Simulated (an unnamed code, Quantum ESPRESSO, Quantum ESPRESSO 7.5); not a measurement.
# H-CC-F chair, 1 layer in a field-effect set-up

Wanted: induced charge and band edges of H-CC-F chair, 1 layer beside a charged plate.

Main program and level: Quantum ESPRESSO 7.5; plane-wave DFT, PBE, GBRV ultrasoft pseudopotentials (geometry by the unnamed code with PAW datasets; geometry under PBE).

## 1. Set-up

The cell holds 4 atoms: 1 F, 2 C and 1 H. Its edges and angles: a = 2.508 Å, b = 2.508 Å, c = 24.907 Å, α = 90.0°, β = 90.0°, γ = 120.0°. Vacuum lies along c.

This sheet is a model structure: its symmetry is held, and its stability is not tested here.

## 2. Relaxation with the unnamed code

A relaxation in the unnamed code fixes the structure of this slab for the runs on it.

Input file input.yaml:

```yaml
crystal:
  lattice:
    - [2.508, 0.0, 0.0]
    - [-1.254, 2.1719917127, 0.0]
    - [0.0, 0.0, 24.9066666667]
  atoms:
    - { symbol: F, position: [0.6666666667, 0.3333333333, 0.4416488223] }
    - { symbol: C, position: [0.6666666667, 0.3333333333, 0.4950481799] }
    - { symbol: C, position: [0.3333333333, 0.6666666667, 0.5153907923] }
    - { symbol: H, position: [0.3333333333, 0.6666666667, 0.5583511777] }
kpoints:
  mp_grid: { grid: [12, 12, 1] }
hamiltonian:
  xc: pbe
scf:
  occupations: { method: fermi_dirac, width: 0.05 }
  convergence: { dr2_threshold: 1.0e-08 }
efield:
  axis: 3
  dipole_correction: true
  ramp_position: 0.97
  ramp_width: 0.04
relax:
  f_tol: 0.01
  cell: { fix: [c, alpha, beta] }
output:
  write_potential: true
  write_density: true
  volumetric_format: npy
```

Command:

```bash
$ dft run input.yaml --threads 4 --pin off --max-ram 8192MiB --backend cpu --events-out ev --progress --plain --runs-dir out
```

Numbers of over 12 decimals in the logs are rounded to 6 here.

What it wrote:

```text
Warning: relax.cell: scf.convergence.dr2_threshold = 1e-8 eV is looser than the 4e-10 eV advised for a relaxation that steers and ends on the stress (1e-10 eV for each atom of the cell: 4). What an SCF threshold leaves in a stress goes as its square root, and in the free energy as the threshold itself, and one threshold admits the most on a small cell: [figures from the program's tests cut] Set scf.convergence.dr2_threshold to 4e-10 eV or tighter. The threshold is an SCF's pass mark: one that does not reach it within its budget of iterations ends unconverged, or closes short of it on a stop that the run arms, and scf.convergence.dr2_threshold's page says what that costs each kind of run
Engine: dft, aarch64-unknown-linux-gnu
Pseudopotentials: kind: paw
Pseudopotential: F, paw, valence charge 7, recommended cutoff 420 eV (normal), F.paw
Pseudopotential: C, paw, valence charge 4, recommended cutoff 420 eV (normal), C.paw
Pseudopotential: H, paw, valence charge 1, recommended cutoff 420 eV (normal), H.paw
Functional definition: PBE
  parameter kappa = 0.804
  parameter beta = 0.066725
  exchange = pbe_x(kappa = kappa, mu = beta*pi^2/3)
  correlation = pbe_c(beta = beta)
Crystal: 4 atoms, lattice volume = 135.675 Å³
Basis set: ecut = 420 eV, 2645 PW (Γ), exchange–correlation on 36×36×360 points (8 copies of the dense FFT grid, shifted against one another)
Bands: 12, of which v1, the nominal top of the filled ones, is band 8 counted from 1 (7 counted from 0)
Symmetry: 6 space group operations
Space group: P3m1 (ITA 156), of the structure as read, at distance tolerance 5.1e-5 Å
k-points: 19 of 144 (time reversal used)
Non-local potential: F, projectors of the file, l = 0: 2, l = 1: 2, l = 2: 1
Non-local potential: C, projectors of the file, l = 0: 2, l = 1: 2, l = 2: 1
Non-local potential: H, projectors of the file, l = 0: 2, l = 1: 1
PAW form: soft (Blöchl's): semilocal exchange-correlation on the pseudo side does not see the compensation charge
PAW one-centre angular grid: F, 110 points (default); XC on 64 Gauss nodes
PAW one-centre angular grid: C, 110 points (default); XC on 64 Gauss nodes
PAW one-centre angular grid: H, 110 points (default); XC on 64 Gauss nodes
Initial density: superposition of atomic densities (neutral atoms: chi_scale 0, normalization atom), corrected by the library's trained network
Initial wavefunctions: pseudopotential atomic-orbital guess
Functional: x = pbe(κ = 0.804, μ = 0.219515), c = pbe(β = 0.066725)
SCF iter   1: F=—  HF=-1325.085368 eV  |F-HF|=—  |Δ(HF+E_count)|=         —  Δρ=4.51e-3  dr2=7.92e-2  ethr=1.77e-3  p=0.078 e·Å  D=1.04e-1 V/Å  ΔV_dip=-2.60 eV  dr2_dipole=1.75e-2  V_vac-E_F(+/−)=2.94/5.54 eV  ⟨swp⟩=7.1  Hψ=1681  notcnv=0
efield: sawtooth ramp at fractional position 0.9700 (set: `efield.ramp_position`, or a place that a band, a saddle search or an elastic batch's reference lends), width 0.0400; the density the first Hamiltonian is built on has a dipole p = 0.078 e·Å; the dipole correction subtracts the counter field D = 1.04e-1 V/Å, which shifts the + side's vacuum level by -2.60 eV against the − side's; the planar-averaged density in the ramp window peaks in size at 6.0e-6 e/Å³
preconditioner: auto → none  [insulator: Δε(μ)=2.851 eV  Ē_g=17.093 eV  σ=0.050 eV  W_gap=1.00  n_scr=14 (ndim 8)  ℏωp=12.8 eV  f_vac=0.773  D(μ)=0.00/eV (n_scr^D=0)  ε∞_Penn≈1.6]
SCF iter   2: F=—  HF=-1325.095302 eV  |F-HF|=—  |Δ(HF+E_count)|=   9.93e-3  Δρ=7.31e-3  dr2=1.36e-1  ethr=4.95e-4  p=0.159 e·Å  D=2.12e-1 V/Å  ΔV_dip=-5.29 eV  dr2_dipole=1.42e-2  V_vac-E_F(+/−)=1.90/7.19 eV  ⟨swp⟩=4.1  Hψ=698  notcnv=0
SCF iter   3: F=—  HF=-1325.066051 eV  |F-HF|=—  |Δ(HF+E_count)|=   2.93e-2  Δρ=2.34e-3  dr2=4.61e-3  ethr=4.95e-4  p=0.128 e·Å  D=1.70e-1 V/Å  ΔV_dip=-4.24 eV  dr2_dipole=3.00e-8  V_vac-E_F(+/−)=2.26/6.49 eV  ⟨swp⟩=3.6  Hψ=478  notcnv=0
SCF iter   4: F=—  HF=-1325.066684 eV  |F-HF|=—  |Δ(HF+E_count)|=   6.33e-4  Δρ=2.71e-4  dr2=7.73e-5  ethr=2.88e-5  p=0.138 e·Å  D=1.84e-1 V/Å  ΔV_dip=-4.58 eV  dr2_dipole=1.25e-6  V_vac-E_F(+/−)=2.01/6.59 eV  ⟨swp⟩=3.4  Hψ=557  notcnv=0
SCF iter   5: F=—  HF=-1325.066690 eV  |F-HF|=—  |Δ(HF+E_count)|=   5.58e-6  Δρ=1.06e-4  dr2=8.50e-6  ethr=4.83e-7  p=0.138 e·Å  D=1.85e-1 V/Å  ΔV_dip=-4.60 eV  dr2_dipole=5.01e-8  V_vac-E_F(+/−)=2.01/6.61 eV  ⟨swp⟩=2.4  Hψ=424  notcnv=0
SCF iter   6: F=—  HF=-1325.066702 eV  |F-HF|=—  |Δ(HF+E_count)|=   1.24e-5  Δρ=3.77e-5  dr2=1.86e-6  ethr=5.31e-8  p=0.138 e·Å  D=1.84e-1 V/Å  ΔV_dip=-4.59 eV  dr2_dipole=6.06e-9  V_vac-E_F(+/−)=2.01/6.60 eV  ⟨swp⟩=2.8  Hψ=423  notcnv=0
SCF iter   7: F=—  HF=-1325.066705 eV  |F-HF|=—  |Δ(HF+E_count)|=   2.42e-6  Δρ=1.21e-5  dr2=1.19e-7  ethr=1.16e-8  p=0.138 e·Å  D=1.85e-1 V/Å  ΔV_dip=-4.60 eV  dr2_dipole=2.69e-9  V_vac-E_F(+/−)=2.01/6.60 eV  ⟨swp⟩=2.8  Hψ=420  notcnv=0
SCF iter   8: F=—  HF=-1325.066705 eV  |F-HF|=—  |Δ(HF+E_count)|=   7.64e-7  Δρ=4.29e-6  dr2=1.22e-8  ethr=7.45e-10  p=0.138 e·Å  D=1.85e-1 V/Å  ΔV_dip=-4.60 eV  dr2_dipole=1.67e-10  V_vac-E_F(+/−)=2.00/6.60 eV  ⟨swp⟩=2.0  Hψ=364  notcnv=0
SCF iter   9: F=-1325.066706 eV  HF=-1325.066706 eV  |F-HF|=2.60e-9  |Δ(HF+E_count)|=   8.67e-8  Δρ=1.14e-6  dr2=6.76e-10  ethr=6.25e-11  p=0.138 e·Å  D=1.85e-1 V/Å  ΔV_dip=-4.60 eV  dr2_dipole=4.45e-12  V_vac-E_F(+/−)=2.00/6.60 eV  ⟨swp⟩=9.8  Hψ=1520  notcnv=0
SCF 1 converged in 9 iterations: F = -1325.066706 eV  dr2 = 6.76e-10
  greatest PAW one-centre occupation: 0.935 electrons in one spin orbital (limit 2), on the F atom at site 0 (counted from 0), in its partial waves of l = 0
relax step   1: F+E_penalty+E_count = -1325.06670552 eV  Δ(F+E_penalty+E_count) = +0.000e0 eV  max|allowed force component| = 1.992e0 eV/Å  Δτ_max = 0.0000 Å  P = +3.275 GPa  Ω = 135.675 Å³  fix = [c, alpha, beta]  reactions: c +3.820 GPa  (9 SCF iters, accepted)
Crystal: 4 atoms, lattice volume = 140.654 Å³
Basis set: ecut = 420 eV, 2825 PW (Γ), exchange–correlation on 36×36×360 points (8 copies of the dense FFT grid, shifted against one another)
Initial density: handed on by an earlier stage of this run
Initial wavefunctions: those handed on with the density
iter 1 solved again at ethr=2.27e-4 eV; its pass at ethr=3.10e-3 eV (dr2=3.63e-2 eV) is discarded
SCF iter   1: F=—  HF=-1325.174712 eV  |F-HF|=—  |Δ(HF+E_count)|=         —  Δρ=4.37e-3  dr2=3.85e-2  ethr=2.27e-4  p=0.144 e·Å  D=1.85e-1 V/Å  ΔV_dip=-4.60 eV  dr2_dipole=2.81e-4  V_vac-E_F(+/−)=1.97/6.57 eV  ⟨swp⟩=1.8  Hψ=1936  notcnv=0
[...]
relax step   6: F+E_penalty+E_count = -1325.18938007 eV  Δ(F+E_penalty+E_count) = +2.201e-4 eV  max|allowed force component| = 2.536e-2 eV/Å  Δτ_max = 0.0003 Å  P = +0.020 GPa  Ω = 142.729 Å³  energy of the carried Pulay correction = -4.247e-4 eV  fix = [c, alpha, beta]  reactions: c -0.017 GPa  (7 SCF iters, accepted)
[...]
relax step   7: F+E_penalty+E_count = -1325.18859809 eV  Δ(F+E_penalty+E_count) = +7.820e-4 eV  max|allowed force component| = 2.430e-1 eV/Å  Δτ_max = 0.0035 Å  P = +0.013 GPa  Ω = 142.792 Å³  energy of the carried Pulay correction = -5.065e-4 eV  fix = [c, alpha, beta]  (6 SCF iters, rejected (line search))
[...]
relax step   8: F+E_penalty+E_count = -1325.18927413 eV  Δ(F+E_penalty+E_count) = +1.059e-4 eV  max|allowed force component| = 3.020e-4 eV/Å  Δτ_max = 0.0003 Å  P = +0.001 GPa  Ω = 142.825 Å³  energy of the carried Pulay correction = -5.491e-4 eV  fix = [c, alpha, beta]  reactions: c +0.001 GPa  (6 SCF iters, accepted)
iter 1 solved again at ethr=1.07e-6 eV; its pass at ethr=3.10e-3 eV (dr2=1.71e-4 eV) is discarded
SCF iter   1: F=—  HF=-1325.189798 eV  |F-HF|=—  |Δ(HF+E_count)|=         —  Δρ=2.31e-5  dr2=8.77e-8  ethr=1.07e-6  p=0.152 e·Å  D=1.93e-1 V/Å  ΔV_dip=-4.80 eV  dr2_dipole=1.21e-10  V_vac-E_F(+/−)=2.28/7.08 eV  ⟨swp⟩=3.7  Hψ=2378  notcnv=0
efield: sawtooth ramp at fractional position 0.9700 (set: `efield.ramp_position`, or a place that a band, a saddle search or an elastic batch's reference lends), width 0.0400; the density the first Hamiltonian is built on has a dipole p = 0.152 e·Å; the dipole correction subtracts the counter field D = 1.93e-1 V/Å, which shifts the + side's vacuum level by -4.80 eV against the − side's; the planar-averaged density in the ramp window peaks in size at 8.5e-6 e/Å³
eigensolver tolerance schedule: the retry pair's looser diagonalisation over-reported the residual by 1943.95 of it (diagonalisation noise at 2.02 of the residual, at the tolerance the schedule requests for it); recorded, not acted on — ethr = c·dr2/N_el stays at c = 1.0e-1
preconditioner: auto → none  [insulator: Δε(μ)=2.632 eV  Ē_g=15.894 eV  σ=0.050 eV  W_gap=1.00  n_scr=14 (ndim 8)  ℏωp=12.4 eV  f_vac=0.777  D(μ)=0.00/eV (n_scr^D=0)  ε∞_Penn≈1.6]
SCF iter   2: F=—  HF=-1325.189854 eV  |F-HF|=—  |Δ(HF+E_count)|=   5.62e-5  Δρ=1.07e-5  dr2=1.68e-8  ethr=5.48e-10  p=0.152 e·Å  D=1.93e-1 V/Å  ΔV_dip=-4.80 eV  dr2_dipole=2.51e-10  V_vac-E_F(+/−)=2.28/7.07 eV  ⟨swp⟩=3.3  Hψ=520  notcnv=0
SCF iter   3: F=—  HF=-1325.189880 eV  |F-HF|=—  |Δ(HF+E_count)|=   2.65e-5  Δρ=3.51e-6  dr2=1.93e-8  ethr=6.25e-11  p=0.152 e·Å  D=1.93e-1 V/Å  ΔV_dip=-4.80 eV  dr2_dipole=2.14e-9  V_vac-E_F(+/−)=2.28/7.07 eV  ⟨swp⟩=16.1  Hψ=2081  notcnv=0
iter 4 met the thresholds in force, and the SCF goes on: an eigenvalue changes by 19.77 meV, over its tolerance of 3.16 meV (output.eigenvalues, Limitations)
SCF iter   4: F=-1325.189885 eV  HF=-1325.189883 eV  |F-HF|=2.09e-6  |Δ(HF+E_count)|=   2.39e-6  Δρ=1.90e-6  dr2=4.08e-9  ethr=6.25e-11  p=0.152 e·Å  D=1.93e-1 V/Å  ΔV_dip=-4.80 eV  dr2_dipole=5.15e-10  V_vac-E_F(+/−)=2.28/7.07 eV  ⟨swp⟩=9.2  Hψ=1791  notcnv=0
SCF iter   5: F=-1325.189885 eV  HF=-1325.189884 eV  |F-HF|=4.57e-7  |Δ(HF+E_count)|=   1.64e-6  Δρ=5.54e-7  dr2=1.23e-10  ethr=2.55e-11  p=0.152 e·Å  D=1.93e-1 V/Å  ΔV_dip=-4.80 eV  dr2_dipole=5.48e-12  V_vac-E_F(+/−)=2.28/7.07 eV  ⟨swp⟩=9.4  Hψ=1719  notcnv=0
SCF 9 converged in 5 iterations: F = -1325.189885 eV  dr2 = 1.23e-10
relax step   9: F+E_penalty+E_count = -1325.18988483 eV  Δ(F+E_penalty+E_count) = -6.107e-4 eV  max|allowed force component| = 4.150e-4 eV/Å  Δτ_max = 0.0000 Å  P = +0.004 GPa  Ω = 142.825 Å³  fix = [c, alpha, beta]  reactions: c +0.001 GPa  stress off target by 5.19e-3 GPa on what of the cell is left free  SCF on the basis re-selected at this cell (its energy is not comparable with the rows above)  (5 SCF iters)
basis re-selected at this cell: Δ(F+E_penalty+E_count) = -6.107e-4 eV, ΔP = +0.003 GPa vs the last step (what re-selecting the basis moved, of the pressure what is left beyond the Pulay correction that the steps carried, after the strain that the cell walked since its last selection, with what the two solves' SCF thresholds leave and, on support functions, any second-order correction that the steps lacked; it is no m [...]
WARN: The output density's exchange-correlation potential varies sharply where the density is thin. Do not read a vacuum level from v_tot or v_xc, or from such a field of the output density. On a cell that repeats whose density bears no net charge and no dipole along the vacuum's axis use v_es (v_loc + v_h of the components); under efield.dipole_correction with no amplitude use v_es + v_field, which holds any externa [...]
SCF converged after 5 iterations
an eigenvalue changed by more than its tolerance at an iteration that met the thresholds in force, so the SCF went on 1 time: the last check found none over its tolerance
Free energy (F): -1325.189885 eV
Harris-Foulkes:  -1325.189884 eV  (|F-HF|=4.57e-7)
Internal energy: -1325.189885 eV  (E = F + TS)
E sigma→0 (E₀):  -1325.189885 eV
Fermi energy:    -2.509699 eV
Dipole field:    D = 0.192650 V/Å  (p = 0.152058 e·Å, saw-weighted, corrected)
Work function:   Φ+ = 2.2760 eV   Φ− = 7.0742 eV
Levels:          The Fermi level and band energies are counted from a zero that moves with the ramp; work functions are not
--- Per-component energies (eV) ---
  E_band       = -200.021337
  E_kinetic    = 401.099001
  E_local      = -13109.765379  (includes V_loc(G=0)·N_el)
  E_nonlocal   = 128.144986
  E_hartree    = 6345.973177
  E_xc         = -184.528095
  E_vxc        = -232.569610  (∫ρ·V_xc dr)
  E_paw        = -399.178473  (= ΣΔE_a)
  E_vpaw       = -79.646375  (= ΣTr[D̂ρ^β])
  E_aug_tail   = 0.000689  (compensation charges beyond the density's cutoff)
  E_efield     = 0.014647  (sawtooth field / dipole correction)
  E_vefield    = 0.769033  (∫n·V_field dr)
  E_ewald      = 5493.049563
  E_smearing   = -0.000000  (= −TS)
  E_closure    = 0.000000  (closes the sum)
  Σ components = -1325.189885   (vs F -1325.189885, Δ=0.00e0)
--- Forces (eV/Å), atoms counted from 1 ---
  atom   1  F     -0.00000000     0.00000000     0.00003432
  atom   2  C     -0.00000000    -0.00000000    -0.00041377
  atom   3  C     -0.00000000     0.00000000     0.00016384
  atom   4  H     -0.00000000    -0.00000000     0.00022033
  max |Σ_I F_I| component: 4.71e-6 eV/Å
--- Stress (GPa, compression-positive) ---
        0.005195      -0.000000       0.000000
       -0.000000       0.005195      -0.000000
        0.000000      -0.000000       0.000693
  P = ⅓ Tr σ = 0.0037 GPa (0.037 kbar)
--- Band table (eV; the first three rows and the last of 19) ---
  k-point 0: bands = [... 4 lower, -6.9381, -6.9381, -3.8431, -3.8431, -1.2092, 0.1090, 1.0836, 2.2869]
  k-point 1: bands = [... 4 lower, -7.2791, -7.0741, -4.3595, -4.0368, -1.0051, 0.3215, 1.3096, 2.5285]
  k-point 2: bands = [... 4 lower, -8.0232, -7.4463, -5.3694, -4.4506, -0.4311, 0.9466, 1.9310, 2.9652]
  k-point 18: bands = [... 4 lower, -9.9087, -9.7551, -7.1662, -6.2851, 4.2374, 4.6204, 6.1942, 8.2717]
--- Relaxed structure (7 steps of the walk, 6 accepted, 2 SCFs on fresh bases) ---
  F+E_penalty+E_count = -1325.18988483 eV   max|allowed force component| = 4.150e-4 eV/Å   (the final SCF, on the basis selected at the relaxed cell)
  cell:  # Å, volume = 142.8245 Å³
    - [2.573228, 2.4139215632039046e-18, 0]
    - [-1.286614, 2.228481, 0]
    - [0, 0, 24.9066666667]
  atoms:
    - { symbol: F, position: [0.666667, 0.333333, 0.440589] }
    - { symbol: C, position: [0.666667, 0.333333, 0.495760] }
    - { symbol: C, position: [0.333333, 0.666667, 0.514860] }
    - { symbol: H, position: [0.333333, 0.666667, 0.559230] }
```

Run time: 8.1 s. Hardware: 4 threads of Arm Neoverse V2, shared host; peak memory 0.43 GiB; 30 s of CPU time.

The steps of the relaxation:

```csv
step,energy less that of the first step (eV),largest force component (eV/Å),pressure (GPa),volume (Å³)
1,0.0000,1.9920,3.28,135.68
2,-0.0958,0.9279,1.21,140.65
3,-0.1105,0.1570,-0.05,142.14
4,-0.1107,0.0034,-0.02,142.40
5*,-0.1229,0.0073,0.12,142.40
6,-0.1227,0.0254,0.02,142.73
7,-0.1219,0.2430,0.01,142.79
8,-0.1226,0.0003,0.00,142.82
9*,-0.1232,0.0004,0.00,142.82
```

Relaxation steps marked * repeat the geometry before them on a plane-wave basis chosen anew for their cell, so energy and pressure can jump there. Relaxation step 7 was tried and not accepted.

```csv
cell as run,before,after,change
a (Å),2.508,2.573,+2.6 %
b (Å),2.508,2.573,+2.6 %
```

The atoms that moved most (Å, along periodic axes as changes of fractional coordinates times the final cell, across vacuum about the mean position):

```csv
atom,dx,dy,dz,length
F1,0.000,0.000,-0.026,0.026
H4,0.000,0.000,0.022,0.022
C2,0.000,0.000,0.018,0.018
C3,0.000,0.000,-0.013,0.013
```

The relaxed structure:

```xyz
4
Lattice="2.5732 0.0000 0.0000 -1.2866 2.2285 0.0000 0.0000 0.0000 24.9067" Properties=species:S:1:pos:R:3
F     1.2866    0.7428   10.9736
C     1.2866    0.7428   12.3477
C     0.0000    1.4857   12.8235
H     0.0000    1.4857   13.9286
```

This step gave:

| Property | Result |
| --- | --- |
| free energy | -1325.1899 eV |
| Fermi energy | -2.510 eV |
| gap by band count | 2.634 eV |
| symmetry operations | 6 |
| dipole along the normal | 0.1521 e·Å |
| vacuum level at the upper face over a Fermi level inside the gap | 2.276 eV |
| vacuum level at the lower face over a Fermi level inside the gap | 7.074 eV |

(Continued in part 2 of 8.)

[Logs are printed without paths, hosts, clocks, repeated set-up lines and the standing remarks that a program may print on its own settings, such as how far it seeks lower states.]

[Hosts, paths, dates, database ids (printed as entryN), source tags and the programs' standing remarks are cut or masked in the printed files.]

[Maps of the electrostatic potential energy from the unnamed code leave out the sawtooth potential of an applied field or a dipole correction, so their vacuum need not be flat; planar profiles and work functions include it.]
